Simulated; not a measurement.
# EuSe in the WC-type structure: what the numbers say

Computed with an electronic-structure code (plane waves, PAW, 420 eV cutoff): PBE+U (U_eff = 6 eV on Eu 4f), scalar-relativistic, collinear spin, Γ-centred 6×6×6 mesh, 0.05 eV Gaussian smearing; PAW files: the program's generated set soft_2.

This is a trial structure; measured cells of the compound in the Crystallography Open Database are in space group Fm-3m (rock salt).

The relaxed structure (symmetry read at 0.01 Å). It takes space group P-6m2 (No. 187, hexagonal). Conventional cell: a = 4.259 Å, b = 4.259 Å, c = 3.908 Å, α = 90.00°, β = 90.00°, γ = 120.00°. Around Eu (site symmetry -6m2) lie 6 Se at 3.14 Å. Around Se (site symmetry -6m2) lie 6 Eu at 3.14 Å. (Shells end 15 % past the nearest neighbour.)

Q: Should it be a metal or an insulator?

A: Formal charges Eu²⁺, Se²⁻ leave Eu²⁺ with an open 4f⁷ shell. A part-filled shell gives a gap only if something splits it: here on each such atom exchange fills one spin channel and leaves the other empty, so the half-filled shell acts almost as a closed one, and the gap is 1.15 eV.

Q: What kind of gap is it?

A: It is direct, 1.15 eV. Within 0.6 eV of the edges the projected states are 55 % Se 4p at the top of the valence band and 90 % Eu 5d at the bottom of the conduction band. The valence edge mixes anion p with metal states, so the bond is partly covalent and the gap isn't a plain transfer from Se to Eu.

Q: What moment should the f shell carry?

A: Hund's first rule gives Eu²⁺ with 7 f electrons 7 unpaired spins, a spin moment of 7 μB; the run has 6.91 μB on Eu (atomic spheres) and 7.00 f electrons on orthogonalised orbitals. The moment is close to the ion's, so in this run the shell is localised and nearly fully polarised.

Q: What fixes the bond lengths?

A: Shannon's ionic radii give a check on the bond lengths: Eu²⁺ with 6 neighbours 1.17 Å + Se²⁻ 1.98 Å = 3.15 Å against a computed mean of 3.14 Å. Sums and bonds agree within 3 %, so ion sizes set the bond lengths.

Q: How ionic is it?

A: Bader charges against formal ones: Eu +1.35 (+2), Se −1.35 (−2). The cations give up 68 % of the formal charge; Bader charges stay under formal ones because the anions' density reaches into the cations' basins.

Q: How stiff is it, in energy terms?

A: B0·V0 = 40.1 GPa × 30.66 Å³ = 7.68 eV/atom sets the scale: near the minimum ΔE ≈ ½ B0 V0 x², with x = V/V0 − 1, and a pressure of 0.4 GPa squeezes the volume by about 1 %. At the ends of the curve: x = −5.4 % predicts 11.1 meV/atom and the run gives 12.2; x = +10.1 % predicts 39.5 meV/atom and the run gives 33.5. The lopsidedness is anharmonic: atoms resist being pushed together more than being pulled apart.

Q: Which Debye temperature follows from the elastic moduli?

A: K = 40 GPa and G = 21 GPa (Hill). With a density of 6.246 g/cm³ (mean mass 115.5 u, 30.70 Å³/atom), K = 40.4 and G = 21.21 GPa from the unrounded constants, v_l = √((K + 4G/3)/ρ) = 3320 m/s and v_t = √(G/ρ) = 1840 m/s. The mean [(1/v_l³ + 2/v_t³)/3]^(−1/3) is 2050 m/s, and θ_D = (ħ/k_B)(6π²/V)^(1/3) v_m ≈ 200 K, with V the volume an atom.

All results together:

```
Volume                                       : 30.70 Å³/atom
Band gap                                     : 1.15 eV
Smallest direct gap                          : 1.15 eV (over both spins)
Magnetic state                               : ferromagnetic
Site spin moments                            : Eu 6.91; Se -0.07 μB
Spin moment of the cell                      : 7.00 μB
Bader charges                                : Eu 1.35; Se -1.35 e
f electrons (orthogonalised atomic orbitals) : Eu 7.00
Bulk modulus (Birch–Murnaghan)               : 40 GPa
Pressure derivative B0′                      : 4.2
Shear modulus (Hill)                         : 21 GPa
Young's modulus                              : 54 GPa
Poisson's ratio                              : 0.28
Elastically stable                           : yes
```

These numbers lack spin–orbit coupling. The run wasn't fully tested for a lower electronic state. Site moments are of spin, integrated over atomic spheres. The moments were started parallel, and the real magnetic order may be another.

Time and hardware: 9 of the runs behind this (inputs of 2 atoms) needed 17 s to 2 min of wall time each (median 26 s), on 2 threads of Arm Neoverse V1. Of these: PBE+U fixed-volume relaxation (7 runs), 17 to 31 s each; PBE+U elastic-constant run, 2 min. Launch command: `dft run input.yaml --threads 2 --pin off --max-ram 2662MiB --backend cpu --events-out ev --progress --plain --runs-dir out`. This isn't a like-for-like benchmark. The hosts were shared with other jobs. The program was a development build.
